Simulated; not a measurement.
One element of this relaxed crystal is hidden as X:

```
cell (Å)
  2.979 0.000 0.000
  -1.490 2.580 0.000
  0.000 0.000 4.804
  Ti 0.6667 0.3333 0.2661
  Ti 0.3333 0.6667 0.7339
  X 0.0000 0.0000 0.0000
```

All-electron LAPW under PBE, scalar-relativistic and without spin polarisation, finds it within 0.01 GPa of zero pressure, with a formation energy of -1.80 eV/atom from the elements, no gap. The structure needn't be the ground state.

Which element is X?

O, which makes the crystal Ti₂O. Neighbours weren't tried against these numbers.

Cost: of two timed runs behind this (inputs of 3 atoms), the shorter took 5.2 s of wall time and the longer 72 s, on one thread of Intel Xeon Platinum 8488C (Sapphire Rapids). The hosts were shared, and the program was a development build.
